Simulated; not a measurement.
Method: DFT PBE, scalar-relativistic, plane waves, PAW. All cells share a 420 eV cutoff and Γ-centred k meshes spaced at most about 0.3 Å⁻¹ (about 0.25 or finer for metals, 2π included). No spin polarisation.

The zero of energy is the elements' standard structures at the same level; no fitted shifts are applied.

Temperature and zero-point effects are left out. Only the structures computed here compete, so a lower one can exist. These runs have no spin–orbit coupling, which can matter for Te. Kohn–Sham gaps at this level usually fall short of measured ones. The missing spin–orbit coupling can work the other way here. The reference form of Te is held partly by dispersion forces, which this level lacks.

A search for RbNa3Te2 gave 6 distinct relaxed structures. Coordination counts Te atoms around Na and Rb (those within 1.25 times the shortest such distance or 1.15 times the sum of covalent radii, 1.27 where that leaves under three; the shortest distance is added where it exceeds 1.18 times the sum of covalent radii). Cells relaxed within their symmetry can be saddle points.

Q: Which structure of RbNa3Te2 came out lowest?

A: The one with space group P-3m1 (No. 164), reached from: InSn2Te3 type (P-3m1). It has a = 5.255 Å, c = 8.627 Å, 34.4 Å³/atom, a gap of 1.69 eV on the mesh. Around Rb lie 6 Te at 3.90 Å and 8 Na at 4.22–4.31 Å; Na on a site of symmetry 3m is surrounded by 4 Te at 3.07–3.24 Å, 3 Na at 3.33 Å, 3 Na at 4.09 Å and 3 Rb at 4.22 Å; around Na on a site of symmetry -3m lie 6 Na at 3.33 Å, 6 Te at 3.56 Å and 2 Rb at 4.31 Å; Te has 4 Na at 3.07–3.24 Å, 3 Na at 3.56 Å and 3 Rb at 3.90 Å. Its energy over the elements is −0.941 eV/atom. Whether it is stable depends on the other phases of the system, which aren't compared here. An observed structure of this formula, if there is one, may be missing.

```
Rb Na Te
1.0
     5.25533    0.00000    0.00000
    -2.62766    4.55125    0.00000
     0.00000    0.00000    8.62709
Rb Na Te
1 3 2
Direct
  0.00000 0.00000 0.00000
  0.33333 0.66667 0.34062
  0.66667 0.33333 0.65938
  0.00000 0.00000 0.50000
  0.33333 0.66667 0.71581
  0.66667 0.33333 0.28419
```

Q: How much higher is the R-3m structure with 54.5 Å³/atom and coordination Rb 6 from 4.4 Å, Na 2 (reached from: Pr2SiRh3 type (R-3m))?

A: 0.36 eV/atom. Its gap on the mesh is 1.41 eV.

Q: How much higher is the R-3m structure with 37.8 Å³/atom and coordination Rb 6, Na 4 (reached from: Y2NiRu3 type (R-3m))?

A: 0.47 eV/atom. It has no gap on its mesh.

Some types were kept out of the candidates beforehand, so the set may lack a known form.
